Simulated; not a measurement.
# ZrH: from a guess to a relaxed structure

Where does this trial cell of ZrH go when cell and atoms are let free?

Computed with an electronic-structure code (DFT PBE, scalar-relativistic, plane waves, PAW, unless a step's input says otherwise).

**1. The structure to begin with**

The structure is cubic, space group Pm-3m (No. 221). Conventional cell: a = 3.028 Å, b = 3.028 Å, c = 3.028 Å, α = 90.00°, β = 90.00°, γ = 90.00°. Zr (site symmetry m-3m) has 8 H at 2.62 Å as nearest neighbours. H (site symmetry m-3m) is surrounded by 8 Zr at 2.62 Å.

As a file:

```cif
data_structure
_symmetry_space_group_name_H-M 'P 1'
_symmetry_Int_Tables_number 1
_cell_length_a 3.0280
_cell_length_b 3.0280
_cell_length_c 3.0280
_cell_angle_alpha 90.000
_cell_angle_beta 90.000
_cell_angle_gamma 90.000
_cell_volume 27.76
loop_
_atom_site_label
_atom_site_type_symbol
_atom_site_fract_x
_atom_site_fract_y
_atom_site_fract_z
_atom_site_occupancy
Zr1 Zr 0.00000 0.00000 0.00000 1
H1 H 0.50000 0.50000 0.50000 1
```

The cell is invented: species swapped into a database cell of TmZn (Pm-3m, No. 221), with Zr on the Tm sites and H on the Zn sites. Its size is a rough estimate.

**2. The guess as it stands, on a coarse mesh**

File input.yaml:

```yaml
crystal:
  lattice:
    - [3.02802314, 0.0, 0.0]
    - [0.0, 3.02802314, 0.0]
    - [0.0, 0.0, 3.02802314]
  atoms:
    - { symbol: Zr, position: [0.0, 0.0, 0.0] }
    - { symbol: H, position: [0.5, 0.5, 0.5] }
basis:
  ecutwfc: 420
kpoints:
  mp_grid: { grid: [6, 6, 6] }
hamiltonian:
  xc: pbe
scf:
  occupations: { method: gaussian, width: 0.1 }
  lower_state_search: "off"
output:
  forces: true
  stress: true
  eigenvalues: true
```

Run with:

```sh
$ dft run input.yaml --threads 1 --pin off --max-ram 2560MiB --backend cpu --events-out ev --progress --plain --runs-dir out
```

What it wrote (excerpt; [...] marks lines left out):

```text
[...]
SCF converged after 6 iterations
Free energy (F): -4199.121216 eV
[...]
E sigma→0 (E₀):  -4199.116800 eV
Entropy (-TS):   -0.008833 eV (-4.417 meV/atom)
Fermi energy:    11.903101 eV
[...]
--- Forces (eV/Å), atoms counted from 1 ---
  atom   1  Zr    -0.00000000     0.00000000     0.00000000
  atom   2  H      0.00000000    -0.00000000    -0.00000000
[...]
--- Stress (GPa, compression-positive) ---
       -7.270874      -0.000000       0.000000
        0.000000      -7.270874       0.000000
        0.000000       0.000000      -7.270874
  P = ⅓ Tr σ = -7.2709 GPa (-72.709 kbar)
--- Band table (eV; the first three rows and the last of 20) ---
  k-point 0: bands = ["-36.7915", "-14.3987", "-14.3987", "-14.3987", "4.2208", "10.4158", "10.4158", "16.7661", "16.7661", "16.7661", "18.8825"]
[...]
```

It took 0.99 s on 1 thread of Arm Neoverse V2, shared host; peak memory 0.26 GiB.

The probe gives pressure -7.3 GPa, largest force 0.00 eV/Å, gap on this mesh none (metal). A guess like this is first relaxed loosely on the coarse mesh.

**3. Rough relaxation on the coarse mesh**

Edit input.yaml of step 2 so:

```diff
@@ -21 +21,6 @@
   eigenvalues: true
+relax:
+  adjacent_minimum: "off"
+  f_tol: 0.04
+  max_steps: 70
+  cell: { stress_tol: 0.4 }
```

Run with:

```sh
$ dft run input.yaml --threads 1 --pin off --max-ram 2560MiB --backend cpu --events-out ev --progress --plain --runs-dir out
```

What it wrote:

```text
Warning: RAYON_NUM_THREADS=1 ignored (pool sized by the plan → 1); use --threads N
Engine: dft, aarch64-unknown-linux-gnu
Pseudopotentials: kind: paw
Pseudopotential: Zr, paw, valence charge 12, recommended cutoff 420 eV (normal), Zr.paw
Pseudopotential: H, paw, valence charge 1, recommended cutoff 420 eV (normal), H.paw
Functional definition: PBE
  parameter kappa = 0.804
  parameter beta = 0.06672455060314922
  exchange = pbe_x(kappa = kappa, mu = beta*pi^2/3)
  correlation = pbe_c(beta = beta)
Crystal: 2 atoms, lattice volume = 27.764 Å³
Basis set: ecut = 420 eV, 515 PW (Γ), exchange–correlation on 48×48×48 points (8 copies of the dense FFT grid, shifted against one another)
Bands: 11, of which v1, the nominal top of the filled ones, is band 7 counted from 1 (6 counted from 0)
Symmetry: 48 space group operations
Space group: Pm-3m (ITA 221), of the structure as read, at distance tolerance 3.0e-5 Å
k-points: 20 of 216
Non-local potential: Zr, projectors of the file, l = 0: 3, l = 1: 2, l = 2: 2, l = 3: 2
Non-local potential: H, projectors of the file, l = 0: 2, l = 1: 1
PAW form: soft (Blöchl's): semilocal exchange-correlation on the pseudo side does not see the compensation charge
PAW one-centre angular grid: Zr, 590 points (default); XC on 64 Gauss nodes
PAW one-centre angular grid: H, 110 points (default); XC on 64 Gauss nodes
Initial density: superposition of atomic densities (neutral atoms: chi_scale 0, normalization atom), corrected by the library's trained network
Initial wavefunctions: pseudopotential atomic-orbital guess
Functional: x = pbe(κ = 0.804, μ = 0.2195149727645171), c = pbe(β = 0.06672455060314922)
SCF iter   1: F=—  HF=-4199.122221 eV  |F-HF|=—  |Δ(HF+E_count)|=         —  Δρ=6.20e-3  dr2=7.36e-3  ethr=1.77e-3  ⟨swp⟩=5.0  Hψ=1159  notcnv=0
preconditioner: auto → none  [insulator: Δε(μ)=0.386 eV  Ē_g=5.894 eV  σ=0.100 eV  W_gap=0.71  n_scr=6 (ndim 8)  ℏωp=15.8 eV  f_vac=0.000  D(μ)=1.80/eV (n_scr^D=18)  ε∞_Penn≈8.1]
SCF iter   2: F=—  HF=-4199.121015 eV  |F-HF|=—  |Δ(HF+E_count)|=   1.21e-3  Δρ=2.70e-3  dr2=8.12e-4  ethr=5.66e-5  ⟨swp⟩=1.0  Hψ=380  notcnv=0
SCF iter   3: F=—  HF=-4199.121163 eV  |F-HF|=—  |Δ(HF+E_count)|=   1.48e-4  Δρ=1.26e-3  dr2=1.61e-4  ethr=6.25e-6  ⟨swp⟩=2.1  Hψ=316  notcnv=0
SCF iter   4: F=—  HF=-4199.121220 eV  |F-HF|=—  |Δ(HF+E_count)|=   5.66e-5  Δρ=5.67e-5  dr2=5.14e-7  ethr=1.24e-6  ⟨swp⟩=1.1  Hψ=220  notcnv=0
SCF iter   5: F=—  HF=-4199.121216 eV  |F-HF|=—  |Δ(HF+E_count)|=   3.64e-6  Δρ=1.23e-5  dr2=1.26e-8  ethr=3.95e-9  ⟨swp⟩=2.2  Hψ=340  notcnv=0
SCF iter   6: F=-4199.121216 eV  HF=-4199.121216 eV  |F-HF|=3.11e-10  |Δ(HF+E_count)|=   1.34e-8  Δρ=1.52e-6  dr2=5.29e-10  ethr=9.70e-11  ⟨swp⟩=2.6  Hψ=756  notcnv=0
SCF 1 converged in 6 iterations: F = -4199.121216 eV  dr2 = 5.29e-10
relax step   1: F+E_penalty+E_count = -4199.12121635 eV  Δ(F+E_penalty+E_count) = +0.000e0 eV  max|allowed force component| = 2.268e-30 eV/Å  Δτ_max = 0.0000 Å  P = -7.271 GPa  Ω = 27.764 Å³  (6 SCF iters, dr2 threshold 1.00e-7 eV, accepted)
Crystal: 2 atoms, lattice volume = 23.955 Å³
Basis set: ecut = 420 eV, 461 PW (Γ), exchange–correlation on 48×48×48 points (8 copies of the dense FFT grid, shifted against one another)
Initial density: handed on by an earlier stage of this run
Initial wavefunctions: those handed on with the density
iter 1 solved again at ethr=4.23e-5 eV; its pass at ethr=3.10e-3 eV (dr2=5.50e-3 eV) is discarded
SCF iter   1: F=—  HF=-4199.145646 eV  |F-HF|=—  |Δ(HF+E_count)|=         —  Δρ=6.79e-3  dr2=5.54e-3  ethr=4.23e-5  ⟨swp⟩=2.0  Hψ=1539  notcnv=0
preconditioner: auto → none  [insulator: Δε(μ)=0.180 eV  Ē_g=6.772 eV  σ=0.100 eV  W_gap=0.61  n_scr=6 (ndim 8)  ℏωp=17.0 eV  f_vac=0.000  D(μ)=1.66/eV (n_scr^D=18)  ε∞_Penn≈7.3]
SCF iter   2: F=—  HF=-4199.145911 eV  |F-HF|=—  |Δ(HF+E_count)|=   2.65e-4  Δρ=3.28e-3  dr2=1.31e-3  ethr=4.23e-5  ⟨swp⟩=1.0  Hψ=220  notcnv=0
SCF iter   3: F=—  HF=-4199.146097 eV  |F-HF|=—  |Δ(HF+E_count)|=   1.86e-4  Δρ=2.52e-4  dr2=1.81e-5  ethr=1.01e-5  ⟨swp⟩=1.0  Hψ=220  notcnv=0
SCF iter   4: F=—  HF=-4199.146091 eV  |F-HF|=—  |Δ(HF+E_count)|=   6.34e-6  Δρ=7.05e-5  dr2=9.57e-7  ethr=1.39e-7  ⟨swp⟩=2.4  Hψ=336  notcnv=0
SCF iter   5: F=-4199.146091 eV  HF=-4199.146091 eV  |F-HF|=7.40e-10  |Δ(HF+E_count)|=   2.10e-7  Δρ=1.92e-5  dr2=3.17e-8  ethr=1.54e-9  ⟨swp⟩=5.1  Hψ=1054  notcnv=0
SCF 2 converged in 5 iterations: F = -4199.146091 eV  dr2 = 3.17e-8
relax step   2: F+E_penalty+E_count = -4199.14609060 eV  Δ(F+E_penalty+E_count) = -2.487e-2 eV  max|allowed force component| = 1.479e-31 eV/Å  Δτ_max = 0.0000 Å  P = +6.966 GPa  Ω = 23.955 Å³  energy of the carried Pulay correction = +1.601e-3 eV  (5 SCF iters, dr2 threshold 2.00e-7 eV, accepted)
Crystal: 2 atoms, lattice volume = 25.678 Å³
Basis set: ecut = 420 eV, 485 PW (Γ), exchange–correlation on 48×48×48 points (8 copies of the dense FFT grid, shifted against one another)
iter 1 solved again at ethr=1.12e-5 eV; its pass at ethr=3.10e-3 eV (dr2=1.46e-3 eV) is discarded
SCF iter   1: F=—  HF=-4199.176565 eV  |F-HF|=—  |Δ(HF+E_count)|=         —  Δρ=3.36e-3  dr2=1.52e-3  ethr=1.12e-5  ⟨swp⟩=1.9  Hψ=1510  notcnv=0
preconditioner: auto → none  [insulator: Δε(μ)=0.316 eV  Ē_g=6.355 eV  σ=0.100 eV  W_gap=0.78  n_scr=6 (ndim 8)  ℏωp=16.4 eV  f_vac=0.000  D(μ)=1.88/eV (n_scr^D=18)  ε∞_Penn≈7.6]
SCF iter   2: F=—  HF=-4199.176642 eV  |F-HF|=—  |Δ(HF+E_count)|=   7.68e-5  Δρ=1.61e-3  dr2=3.59e-4  ethr=1.12e-5  ⟨swp⟩=1.0  Hψ=220  notcnv=0
SCF iter   3: F=—  HF=-4199.176706 eV  |F-HF|=—  |Δ(HF+E_count)|=   6.38e-5  Δρ=2.37e-4  dr2=1.94e-5  ethr=2.76e-6  ⟨swp⟩=1.0  Hψ=220  notcnv=0
SCF iter   4: F=—  HF=-4199.176699 eV  |F-HF|=—  |Δ(HF+E_count)|=   6.84e-6  Δρ=4.27e-5  dr2=2.42e-7  ethr=1.49e-7  ⟨swp⟩=3.0  Hψ=348  notcnv=0
SCF iter   5: F=-4199.176699 eV  HF=-4199.176699 eV  |F-HF|=3.44e-9  |Δ(HF+E_count)|=   1.22e-8  Δρ=8.04e-6  dr2=4.28e-9  ethr=1.54e-9  ⟨swp⟩=5.0  Hψ=1034  notcnv=0
SCF 3 converged in 5 iterations: F = -4199.176699 eV  dr2 = 4.28e-9
relax step   3: F+E_penalty+E_count = -4199.17669887 eV  Δ(F+E_penalty+E_count) = -3.061e-2 eV  max|allowed force component| = 5.341e-32 eV/Å  Δτ_max = 0.0000 Å  P = -0.719 GPa  Ω = 25.678 Å³  energy of the carried Pulay correction = +8.481e-4 eV  (5 SCF iters, dr2 threshold 2.00e-7 eV, accepted)
Crystal: 2 atoms, lattice volume = 25.507 Å³
iter 1 solved again at ethr=1.10e-7 eV; its pass at ethr=3.10e-3 eV (dr2=1.43e-5 eV) is discarded
SCF iter   1: F=—  HF=-4199.177192 eV  |F-HF|=—  |Δ(HF+E_count)|=         —  Δρ=3.20e-4  dr2=1.37e-5  ethr=1.10e-7  ⟨swp⟩=2.0  Hψ=1428  notcnv=0
preconditioner: auto → none  [insulator: Δε(μ)=0.303 eV  Ē_g=6.395 eV  σ=0.100 eV  W_gap=0.76  n_scr=6 (ndim 8)  ℏωp=16.4 eV  f_vac=0.000  D(μ)=1.87/eV (n_scr^D=18)  ε∞_Penn≈7.6]
SCF iter   2: F=—  HF=-4199.177191 eV  |F-HF|=—  |Δ(HF+E_count)|=   1.60e-6  Δρ=1.54e-4  dr2=3.23e-6  ethr=1.05e-7  ⟨swp⟩=1.0  Hψ=220  notcnv=0
SCF iter   3: F=-4199.177191 eV  HF=-4199.177191 eV  |F-HF|=3.64e-8  |Δ(HF+E_count)|=   4.38e-7  Δρ=1.22e-5  dr2=4.56e-8  ethr=1.54e-9  ⟨swp⟩=3.2  Hψ=790  notcnv=0
SCF 4 converged in 3 iterations: F = -4199.177191 eV  dr2 = 4.56e-8
relax step   4: F+E_penalty+E_count = -4199.17719097 eV  Δ(F+E_penalty+E_count) = -4.921e-4 eV  max|allowed force component| = 2.465e-31 eV/Å  Δτ_max = 0.0000 Å  P = -0.061 GPa  Ω = 25.507 Å³  energy of the carried Pulay correction = +9.209e-4 eV  (3 SCF iters, dr2 threshold 2.00e-7 eV, accepted)
Basis set: ecut = 420 eV, 485 PW (Γ), exchange–correlation on 40×40×40 points (8 copies of the dense FFT grid, shifted against one another)
Initial wavefunctions: pseudopotential atomic-orbital guess (no wavefunctions were taken with the density)
iter 1 solved again at ethr=2.41e-7 eV; its pass at ethr=3.10e-3 eV (dr2=3.14e-5 eV) is discarded
SCF iter   1: F=—  HF=-4199.176355 eV  |F-HF|=—  |Δ(HF+E_count)|=         —  Δρ=1.44e-4  dr2=5.43e-7  ethr=2.41e-7  ⟨swp⟩=2.8  Hψ=1749  notcnv=0
SCF iter   2: F=—  HF=-4199.176388 eV  |F-HF|=—  |Δ(HF+E_count)|=   3.32e-5  Δρ=7.25e-5  dr2=1.30e-7  ethr=4.17e-9  ⟨swp⟩=2.0  Hψ=251  notcnv=0
SCF iter   3: F=—  HF=-4199.176389 eV  |F-HF|=—  |Δ(HF+E_count)|=   8.76e-7  Δρ=3.77e-6  dr2=2.97e-9  ethr=1.00e-9  ⟨swp⟩=2.1  Hψ=286  notcnv=0
SCF iter   4: F=-4199.176389 eV  HF=-4199.176389 eV  |F-HF|=1.16e-10  |Δ(HF+E_count)|=  2.29e-10  Δρ=1.36e-6  dr2=2.21e-10  ethr=9.85e-12  ⟨swp⟩=4.0  Hψ=673  notcnv=0
SCF 5 converged in 4 iterations: F = -4199.176389 eV  dr2 = 2.21e-10
relax step   5: F+E_penalty+E_count = -4199.17638876 eV  Δ(F+E_penalty+E_count) = +8.022e-4 eV  max|allowed force component| = 3.780e-31 eV/Å  Δτ_max = 0.0000 Å  P = -0.076 GPa  Ω = 25.507 Å³  stress off target by 7.63e-2 GPa  SCF on the basis re-selected at this cell (its energy is not comparable with the rows above)  (4 SCF iters)
basis re-selected at this cell: Δ(F+E_penalty+E_count) = +8.022e-4 eV, ΔP = -0.016 GPa vs the last step (what re-selecting the basis moved, of the pressure what is left beyond the Pulay correction that the steps carried, after the strain that the cell walked since its last selection, with what the two solves' SCF thresholds leave and, on support functions, any second-order correction that the steps lacked; it is no measure of the basis error at this ecutwfc). The dense FFT grid was sized anew with the basis: this SCF ran on 20×20×20 points, the steps before it on 24×24×24, so part of this shift can come from that change (see relax.cell in the input reference). This SCF's stress stands 7.63e-2 GPa from its target on what of the cell is left free (relax.cell.stress_tol is 4.00e-1 GPa) and its largest allowed force component is 3.78e-31 eV/Å (relax.f_tol is 4.00e-2 eV/Å): within both
SCF converged after 4 iterations
Free energy (F): -4199.176389 eV
Harris-Foulkes:  -4199.176389 eV  (|F-HF|=1.16e-10)
Internal energy: -4199.167032 eV  (E = F + TS)
E sigma→0 (E₀):  -4199.171710 eV
Entropy (-TS):   -0.009357 eV (-4.678 meV/atom)
Fermi energy:    13.195363 eV
--- Per-component energies (eV) ---
  E_band       = -97.718503
  E_kinetic    = 347.107059
  E_local      = -657.035518  (includes V_loc(G=0)·N_el)
  E_nonlocal   = 83.037079
  E_hartree    = 206.745422
  E_xc         = -170.698867
  E_vxc        = -202.740150  (∫ρ·V_xc dr)
  E_paw        = -2954.988476  (= ΣΔE_a)
  E_vpaw       = -81.576999  (= ΣTr[D̂ρ^β])
  E_aug_tail   = -0.001004  (compensation charges beyond the density's cutoff)
  E_ewald      = -1053.332728
  E_smearing   = -0.009357  (= −TS)
  E_closure    = 0.000000  (closes the sum)
  Σ components = -4199.176389   (vs F -4199.176389, Δ=0.00e0)
--- Forces (eV/Å), atoms counted from 1 ---
  atom   1  Zr    -0.00000000     0.00000000     0.00000000
  atom   2  H      0.00000000    -0.00000000     0.00000000
  max |Σ_I F_I| component: 3.62e-31 eV/Å
--- Stress (GPa, compression-positive) ---
       -0.076308      -0.000000       0.000000
       -0.000000      -0.076308       0.000000
        0.000000       0.000000      -0.076308
  P = ⅓ Tr σ = -0.0763 GPa (-0.763 kbar)
--- Band table (eV; the first three rows and the last of 20) ---
  k-point 0: bands = ["-35.3662", "-12.8681", "-12.8681", "-12.8681", "5.1143", "11.4912", "11.4912", "18.5299", "18.5299", "18.5299", "20.9726"]
  k-point 1: bands = ["-35.3342", "-13.1704", "-12.8421", "-12.8421", "5.6896", "11.6871", "12.0130", "17.4215", "17.4215", "18.6108", "19.2368"]
  k-point 2: bands = ["-35.2694", "-13.7374", "-12.7895", "-12.7895", "7.1306", "11.8578", "12.1238", "15.9382", "15.9382", "18.7785", "19.2112"]
  k-point 19: bands = ["-34.9922", "-13.6674", "-13.6674", "-13.6674", "10.7890", "11.2115", "11.2115", "11.2115", "20.6961", "20.6961", "22.9992"]
--- Relaxed structure (4 steps of the walk, 4 accepted, 1 SCFs on fresh bases) ---
  F+E_penalty+E_count = -4199.17638876 eV   max|allowed force component| = 3.780e-31 eV/Å   (the final SCF, on the basis selected at the relaxed cell)
  cell:  # Å, volume = 25.5068 Å³
    - [2.9436441907185302, 2.6481536735324484e-34, -6.419766481290783e-35]
    - [8.024708101613454e-36, 2.9436441907185302, -1.2839532962581572e-34]
    - [6.419766481290789e-35, -1.2839532962581572e-34, 2.9436441907185302]
  atoms:
    - { symbol: Zr, position: [-1.1448637410007083e-33, 8.480472155560772e-35, 8.480472155560766e-35] }
    - { symbol: H, position: [0.49999999999999994, 0.49999999999999994, 0.49999999999999994] }
```

Wall time 2.4 s (1 thread of Arm Neoverse V2, shared host); peak memory 0.27 GiB.

Relaxation path:

| step | energy from step 1 (eV/cell) | largest force component (eV/Å) | pressure (GPa) | volume (Å³) |
| --- | --- | --- | --- | --- |
| 1 | 0.0000 | 0.0000 | -7.27 | 27.76 |
| 2 | -0.0249 | 0.0000 | 6.97 | 23.95 |
| 3 | -0.0555 | 0.0000 | -0.72 | 25.68 |
| 4 | -0.0560 | 0.0000 | -0.06 | 25.51 |
| 5 | -0.0552 | 0.0000 | -0.08 | 25.51 |

Step 1 is the start. Step 5 repeats the geometry before it on a plane-wave basis chosen anew for that cell, so its energy need not be comparable with the rows above.

|  | before | after | change |
| --- | --- | --- | --- |
| a (Å) | 3.028 | 2.944 | -2.8 % |
| b (Å) | 3.028 | 2.944 | -2.8 % |
| c (Å) | 3.028 | 2.944 | -2.8 % |
| volume (Å³/atom) | 13.88 | 12.75 | -8.1 % |
| shortest distance (Å) | 2.622 | 2.549 | -2.8 % |
| space group (0.01 Å) | Pm-3m | Pm-3m | same |

The run keeps the 48 symmetry operations of the start, so it could not have lowered the symmetry.

**4. Spin check on a coarse mesh**

File input.yaml:

```yaml
crystal:
  lattice:
    - [2.9436441907, 0.0, 0.0]
    - [0.0, 2.9436441907, 0.0]
    - [0.0, 0.0, 2.9436441907]
  atoms:
    - { symbol: Zr, position: [0.0, 0.0, 0.0], spin: 1.0 }
    - { symbol: H, position: [0.5, 0.5, 0.5] }
basis:
  ecutwfc: 420
kpoints:
  mp_grid: { grid: [6, 6, 6] }
hamiltonian:
  xc: pbe
scf:
  occupations: { method: gaussian, width: 0.1 }
  lower_state_search: "off"
output:
  forces: true
  stress: true
  eigenvalues: true
  populations: true
magnetization:
  spin_polarized: true
```

Run with:

```sh
$ dft run input.yaml --threads 1 --pin off --max-ram 2560MiB --backend cpu --events-out ev --progress --plain --runs-dir out
```

What it wrote (excerpt; [...] marks lines left out):

```text
[...]
SCF converged after 17 iterations
Magnetization: 0.0000 μB (6.5000 up, 6.5000 down)
Absolute magnetization: 0.0000 μB (∫|ρ↑−ρ↓|, with the PAW one-centre terms)
Spin contamination: 0.0000 ħ² per cell (⟨S²⟩ above its minimum at these occupations)
Per-site moments (μB) at R_I (Å): [(7.76465143823934e-6, 1.0515741426500826), (5.816993780274693e-7, 1.0515741426500826)]
Free energy (F): -4199.176389 eV
[...]
E sigma→0 (E₀):  -4199.171711 eV
Entropy (-TS):   -0.009357 eV (-4.678 meV/atom)
Fermi energy:    13.195362 eV
[...]
--- Forces (eV/Å), atoms counted from 1 ---
  atom   1  Zr    -0.00000000     0.00000000     0.00000000
  atom   2  H      0.00000000     0.00000000     0.00000000
[...]
--- Stress (GPa, compression-positive) ---
       -0.076317       0.000000       0.000000
        0.000000      -0.076317       0.000000
        0.000000       0.000000      -0.076317
  P = ⅓ Tr σ = -0.0763 GPa (-0.763 kbar)
--- Band table (eV; the first three rows and the last of 40) ---
  k-point 0 ↑: bands = ["-35.3662", "-12.8681", "-12.8681", "-12.8681", "5.1143", "11.4912", "11.4912", "18.5299", "18.5299", "18.5299", "20.9726"]
[...]
--- Löwdin populations: 2 sites ---
  site symbol       q [e]    m [muB]
     0     Zr     11.8744     0.0000
     1      H      1.0815    -0.0000
  spilling = 0.003389 (of n_electrons = 13.000000)
```

Run time: 1.5 s. Hardware: 1 thread of Arm Neoverse V2, shared host; peak memory 0.25 GiB.

Per atom:

| atom | Löwdin electrons |
| --- | --- |
| Zr1 | 11.87 |
| H2 | 1.08 |

The same cell is solved with trial moments on Zr. The largest site moment that stays is 0.00 μB and the cell's total 0.00 μB. The workflow keeps spin only above 0.25 μB on a site, so the next run goes without spin.

(Part 1 of 2 ends here.)
